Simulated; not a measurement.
This Ga5BSb6 structure is the end of a relaxation. The cell was found from a structure generator's guess, not taken from experiment.

Method: DFT PBE, scalar-relativistic, plane waves, PAW. Cutoff 420 eV, Γ-centred mesh, Gaussian smearing, no spin polarisation.

```xyz
12
Lattice="4.2698 0.0000 0.0000 -2.1349 3.6977 0.0000 0.0000 0.0000 21.2299" Properties=species:S:1:pos:R:3 pbc="T T T"
Ga    2.1349    1.2326    3.6516
Ga    2.1349    1.2326   17.5927
Ga    0.0000    2.4652    0.0074
Ga    0.0000    2.4652    7.2937
Ga    0.0000    2.4652   13.9528
B     2.1349    1.2326   10.6626
Sb    2.1349    1.2326    6.3341
Sb    2.1349    1.2326   12.9837
Sb    2.1349    1.2326   20.2781
Sb    0.0000    2.4652    2.6912
Sb    0.0000    2.4652    9.9861
Sb    0.0000    2.4652   16.6334
```

The zero of energy is the elements' standard structures at the same level; no fitted shifts are applied.

Question: Find its symmetry and describe it.

Answer: P3m1 (No. 156), with Ga and B ordered on wurtzite sites. Conventional cell: a = 4.270 Å, c = 21.230 Å. Ga on its first site is surrounded by 4 Sb at 2.65–2.68 Å; around Ga on its second site lie 4 Sb at 2.65–2.69 Å; around B lie 1 Sb at 2.32 Å and 3 Sb at 2.56 Å; Sb on its first site is surrounded by 4 Ga at 2.65–2.68 Å; 8 more sites not described.

Question: How far does it lie from the elements in energy?

Answer: +0.03 eV/atom. The formation energy is too near zero to say whether this cell lies below the elements.

Question: Is it a metal?

Answer: There is no gap on the 12×12×2 mesh, but valence and conduction bands overlap by only 0.13 eV, so at this level it is a semimetal.

The last run used a 12×12×2 mesh (in the run's order of axes) for its 12-atom cell and Gaussian smearing of 0.10 eV. These runs have no spin–orbit coupling, which can matter for Sb. The zero gap may come from the functional, which often closes small gaps, or the cell may be a true semimetal. Symmetry constrained the relaxation, so the result can be a saddle point. Another cell of Ga5BSb6 relaxed alike, in P-4m2, lies 24 meV/atom lower, so this cell isn't the stable form at this level.

Wall-clock times with 12 atoms in the input, where recorded: PBE single point, 11 s; PBE cell relaxation (3 runs), 1.8 to 11 min each. They ran on one thread of Intel Xeon Platinum 8488C (Sapphire Rapids). Launch command: `dft run input.yaml --threads 1 --pin off --max-ram 2560MiB --backend cpu --events-out ev --progress --plain --runs-dir out`. Each time covers all that its run computed. The hosts were shared, so the times are rough. The program was a development build.
